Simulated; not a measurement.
# Property card for TiV2O6

The calculation used DFT PBE, scalar-relativistic, plane waves, PAW.

Settings: cutoff 420 eV, Γ-centred mesh 8×8×6 on the computed 9-atom cell, Gaussian smearing of 0.10 eV; collinear spin from starting moments 0.2 0.7 0.7 0.0 0.0 0.0 0.0 0.0 0.0 μB.

The structure is relaxed at this level of theory with its symmetry kept, and needn't be the ground state of this composition.

```
Ti V O
1.0
     2.79874   -4.94183    0.00000
     2.79874    4.94183    0.00000
     0.00000    0.00000    6.24328
Ti V O
1 2 6
Direct
  0.00000 0.00000 0.50000
  0.00000 0.50000 0.83339
  0.50000 0.00000 0.16661
  0.71760 0.28240 0.00000
  0.07787 0.29369 0.67036
  0.70631 0.92213 0.32964
  0.29369 0.07787 0.32964
  0.92213 0.70631 0.67036
  0.28240 0.71760 0.00000
```

Task: Formation energy from the elements' standard states (uncorrected)?

Result: -2.560 eV/atom.

Task: Kohn–Sham band gap?

Result: none (metal).

Task: Density of states at the Fermi level?

Result: 1.6 states/eV per cell.

Task: Orbital (Löwdin) character within 0.5 eV of the Fermi level?

Result: V 3d 67 %, Ti 3d 15 %, O 2p 13 %.

Task: Bader charge by site (e)?

Result: Ti (1 in the cell) 2.16, V (2 in the cell) 2.08, O (2 in the cell) -1.03, O (4 in the cell) -1.07.

Task: Total moment?

Result: 2.00 μB per cell.

Task: Moment by site (μB)?

Result: Ti1 0.15, V2 0.67, V3 0.67, O4 -0.04, O9 -0.04.

Moments started parallel, and an antiferromagnetic order may lie lower.

Only this magnetic start was tried.

The cell was found from a structure generator's guess, not taken from experiment. Löwdin shares on free-atom orbitals overweight diffuse shells.

Run times: of two of the runs behind this (inputs of 9 atoms), the shorter needed 3.2 min of wall time and the longer 3.6 min, on 4 threads of Intel Xeon at 2.7 GHz. Among them: PBE cell relaxation, 3.6 min. Launch command: `dft run input.yaml --threads 4 --pin off --max-ram 8192MiB --backend cpu --events-out ev --progress --plain --runs-dir out`. The hosts were shared with other jobs. The program was a development build.
